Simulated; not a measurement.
Trial structure of ZnGe2N3, not yet relaxed:

```xyz
6
Lattice="3.2238 0.0000 0.0000 0.0000 3.2238 0.0000 0.0000 0.0000 7.0163" Properties=species:S:1:pos:R:3 pbc="T T T"
Zn    1.6119    1.6119    4.3755
Ge    1.6119    1.6119    1.8703
Ge    0.0000    0.0000    5.1495
N     1.6119    0.0000    7.0044
N     0.0000    1.6119    7.0044
N     0.0000    0.0000    2.6610
```

Method: DFT PBE, scalar-relativistic, plane waves, PAW. Cutoff 420 eV; k points 6×6×4 on the computed 6-atom cell (Γ-centred); Gaussian smearing, width 0.10 eV; no spin polarisation.

The zero of energy is the elements' standard structures at the same level (N₂ as a molecule); no fitted shifts are applied.

Question: How far from equilibrium is it?

Answer: The pressure is -3.5 GPa (the mean over three directions, positive in compression), the largest force is 2.51 eV/Å, and the energy is +1.77 eV/atom against the elements. The shortest distance is 2.28 Å.

Question: How much does it gain on relaxing, and where does it end?

Answer: Relaxing gains about 1.2 eV/atom (the start's value is from the coarse mesh, so the gain is rough) in 26 ionic steps and ends at +0.59 eV/atom on the finer mesh. The symmetry stays P4mm (No. 99). The volume per atom grows by 12.2 %, from 12.2 to 13.6 Å³. The shortest distance goes from 2.28 Å (N–N) to 1.83 Å (Ge–N). The ratio c/a of the conventional cell changes by a factor of 0.90. Conventional cell: a = 3.474 Å, c = 6.784 Å. Around Zn lie 1 Ge at 2.47 Å and 4 N at 2.51 Å; Ge on its first site is surrounded by 4 N at 2.02 Å and 1 Zn at 2.47 Å; N on a site of symmetry 2mm has 4 Ge at 1.98–2.02 Å and 4 N at 2.46 Å; 2 more sites not described.

The last run used a 12×12×6 mesh (in the run's order of axes) for its 6-atom cell and Gaussian smearing of 0.10 eV. An odd number of electrons in the primitive cell allows no gap without spin; a larger cell or a magnetic state could open one. The relaxation can't lower the symmetry of the start. Symmetry constrained the relaxation, so the result can be a saddle point. Another cell of ZnGe2N3 relaxed alike, in P-3m1, lies 198 meV/atom lower, so this cell isn't the stable form at this level.

Wall time of the runs with 6 atoms in the input, where recorded: PBE single point, 3.6 s; PBE cell relaxation (3 runs), 14 to 94 s each. They ran on one thread of Intel Xeon 6975P-C (Granite Rapids). Launch command: `dft run input.yaml --threads 1 --pin off --max-ram 2560MiB --backend cpu --events-out ev --progress --plain --runs-dir out`. This isn't a like-for-like benchmark. The hosts were shared with other jobs. The program was a development build.
